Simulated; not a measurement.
Level of theory: DFT PBE, scalar-relativistic, plane waves, PAW. All cells share a 420 eV cutoff and Γ-centred k meshes spaced at most about 0.3 Å⁻¹ (about 0.25 or finer for metals, 2π included). No spin polarisation.

Each guess is relaxed in cell and atoms at zero pressure, on a coarse mesh first where it starts far from rest and then on a converged one. The steps can't lower the symmetry of the start, but it can rise. Energies are static (0 K, no zero-point motion).

Two unrelaxed guesses for Ti2SiSe2:

A. (collinear spin from parallel moments)

```cif
data_structure
_symmetry_space_group_name_H-M 'P4/mbm'
_symmetry_Int_Tables_number 127
_cell_length_a 7.5942
_cell_length_b 7.5942
_cell_length_c 3.5527
_cell_angle_alpha 90.000
_cell_angle_beta 90.000
_cell_angle_gamma 90.000
_cell_volume 204.89
loop_
_atom_site_label
_atom_site_type_symbol
_atom_site_symmetry_multiplicity
_atom_site_Wyckoff_symbol
_atom_site_fract_x
_atom_site_fract_y
_atom_site_fract_z
_atom_site_occupancy
Ti1 Ti 4 h 0.82751 0.32751 0.50000 1
Si1 Si 2 a 0.00000 0.00000 0.00000 1
Se1 Se 4 g 0.12829 0.37171 0.00000 1
```

B. (collinear spin from parallel moments)

```cif
data_structure
_symmetry_space_group_name_H-M 'P6/mmm'
_symmetry_Int_Tables_number 191
_cell_length_a 4.7351
_cell_length_b 4.7351
_cell_length_c 6.2419
_cell_angle_alpha 90.000
_cell_angle_beta 90.000
_cell_angle_gamma 120.000
_cell_volume 121.20
loop_
_atom_site_label
_atom_site_type_symbol
_atom_site_symmetry_multiplicity
_atom_site_Wyckoff_symbol
_atom_site_fract_x
_atom_site_fract_y
_atom_site_fract_z
_atom_site_occupancy
Ti1 Ti 2 e 0.00000 0.00000 0.82827 1
Si1 Si 1 b 0.00000 0.00000 0.50000 1
Se1 Se 2 d 0.33333 0.66667 0.50000 1
```

**Question.** Do they relax into the same structure? If not, which is lower?

**Answer.** No. A ends lower, by 1.46 eV/atom. A: P4/mbm at 20.5 Å³/atom → P4/mbm at 17.2 Å³/atom; B: P6/mmm at 24.2 Å³/atom → P6/mmm at 27.7 Å³/atom. Counting Se or Si atoms around Ti (for each partner element, those within 1.25 times its shortest distance or 1.15 times the sum of covalent radii, where it is the nearest in units of that sum or under 1.3; a plus sign parts groups by distance over the sum of covalent radii), the end of A has Ti 6+4 and the end of B has Ti 1. End of A. Conventional cell: a = 7.364 Å, c = 3.166 Å. Around Ti lie 6 Se at 2.65–2.69 Å, 3 Ti at 3.17–3.22 Å and 4 Si at 3.20 Å; Si is surrounded by 4 Se at 2.84 Å, 2 Si at 3.17 Å and 8 Ti at 3.20 Å; Se is surrounded by 6 Ti at 2.65–2.69 Å, 2 Si at 2.84 Å, 1 Se at 2.94 Å and 2 Se at 3.17 Å. End of B. Conventional cell: a = 4.804 Å, c = 6.936 Å. Ti has 1 Ti at 2.01 Å and 1 Si at 2.47 Å; Si has 2 Ti at 2.47 Å and 6 Se at 2.77 Å; Se is surrounded by 3 Si at 2.77 Å and 3 Se at 2.77 Å.

Ends held by symmetry can be saddle points.
